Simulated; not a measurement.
Molecular dynamics on a 2×2×2 supercell (24 atoms) of NiTe2 (fluorite), relaxed with r2SCAN. Forces come from PBEsol in a PAW code: a Langevin thermostat at fixed volume, 450 K, steps of 1.5 fs. Classical nuclei, no spin polarisation; a few dozen steps show the first response, not equilibrium. The structure comes from a prototype and may be hypothetical.

```yaml
crystal:
  lattice:
    - [0.0, 6.5454325065, 6.5454325065]
    - [6.5454325065, 0.0, 6.5454325065]
    - [6.5454325065, 6.5454325065, 0.0]
  atoms:
    - { symbol: Ni, position: [0.0, 0.0, 0.0] }
    - { symbol: Te, position: [0.125, 0.125, 0.125] }
    - { symbol: Te, position: [0.375, 0.375, 0.375] }
    - { symbol: Ni, position: [0.0, 0.0, 0.5] }
    - { symbol: Te, position: [0.125, 0.125, 0.625] }
    - { symbol: Te, position: [0.375, 0.375, 0.875] }
    - { symbol: Ni, position: [0.0, 0.5, 0.0] }
    - { symbol: Te, position: [0.125, 0.625, 0.125] }
    - { symbol: Te, position: [0.375, 0.875, 0.375] }
    - { symbol: Ni, position: [0.0, 0.5, 0.5] }
    - { symbol: Te, position: [0.125, 0.625, 0.625] }
    - { symbol: Te, position: [0.375, 0.875, 0.875] }
    - { symbol: Ni, position: [0.5, 0.0, 0.0] }
    - { symbol: Te, position: [0.625, 0.125, 0.125] }
    - { symbol: Te, position: [0.875, 0.375, 0.375] }
    - { symbol: Ni, position: [0.5, 0.0, 0.5] }
    - { symbol: Te, position: [0.625, 0.125, 0.625] }
    - { symbol: Te, position: [0.875, 0.375, 0.875] }
    - { symbol: Ni, position: [0.5, 0.5, 0.0] }
    - { symbol: Te, position: [0.625, 0.625, 0.125] }
    - { symbol: Te, position: [0.875, 0.875, 0.375] }
    - { symbol: Ni, position: [0.5, 0.5, 0.5] }
    - { symbol: Te, position: [0.625, 0.625, 0.625] }
    - { symbol: Te, position: [0.875, 0.875, 0.875] }
kpoints:
  mp_grid: { grid: [2, 2, 2] }
hamiltonian:
  xc: pbesol
scf:
  occupations: { method: fermi_dirac, width: 0.039 }
md:
  ensemble: nvt_langevin
  temperature: 450
  timestep: 1.5
  n_steps: 30
  initial_velocities: maxwell_boltzmann
  seed: 9721
```

Run as `dft run input.yaml --threads 4 --pin off --max-ram 3686MiB --backend cpu --events-out ev --progress --plain --runs-dir out`. It ended after 7.7 min on 4 threads of AMD EPYC (Zen 3), on a shared host; peak host memory 3 GiB.

```tsv
step	t (fs)	T (K)	free energy F from step 0 (meV/atom)	kinetic energy (meV/atom)	largest force (eV/Å)
0	0	431	0.0	55.7	0.00
1	1.5	426	0.0	55.0	0.02
2	3	454	0.0	58.7	0.04
3	4.5	448	0.1	57.9	0.06
4	6	434	0.1	56.2	0.08
5	7.5	471	0.2	60.9	0.10
6	9	481	0.3	62.2	0.12
7	10.5	519	0.4	67.1	0.14
```

The temperature starts at 431 K, is lowest at step 1 (426 K, 1.5 fs) and ends at 519 K. By the last step the atoms have moved 0.04 Å in the root mean square, the drift of the whole cell taken out, 0.06 Å at most. The job's limit cut the run after 7 of 30 steps.

Positions (Å) and forces (eV/Å) at step 7:
```
Ni   0.021  -0.048   0.014    -0.006  -0.012   0.031
Te   1.619   1.595   1.658     0.008   0.092  -0.045
Te   4.934   4.891   4.907    -0.059   0.048  -0.009
Ni   3.291   3.215   0.024     0.050  -0.016   0.029
Te   4.909   4.907   1.625    -0.061  -0.027  -0.042
Te   8.193   8.204   4.946    -0.007  -0.021  -0.020
Ni   3.253   0.016   3.228     0.027   0.007  -0.015
Te   4.928   1.656   4.894     0.002  -0.053  -0.014
Te   8.160   4.916   8.172     0.025  -0.051   0.089
Ni   6.506   3.301   3.251    -0.023   0.010   0.012
Te   8.156   4.925   4.913     0.065   0.006  -0.053
Te  11.451   8.168   8.194     0.041   0.018  -0.004
Ni  -0.032   3.270   3.255    -0.024   0.035  -0.050
Te   1.647   4.923   4.926     0.021  -0.012  -0.138
Te   4.907   8.165   8.175    -0.050   0.051   0.037
Ni   3.300   6.553   3.277    -0.001   0.023  -0.003
Te   4.913   8.174   4.927     0.005   0.003  -0.029
Te   8.180  11.442   8.142     0.002   0.051   0.112
Ni   3.267   3.259   6.578    -0.012  -0.009   0.033
Te   4.902   4.907   8.180     0.036  -0.042   0.011
Te   8.200   8.202  11.428    -0.019  -0.007   0.092
Ni   6.546   6.514   6.519     0.004  -0.008  -0.014
Te   8.193   8.212   8.196     0.005  -0.085  -0.049
Te  11.448  11.467  11.446    -0.028   0.001   0.042
```
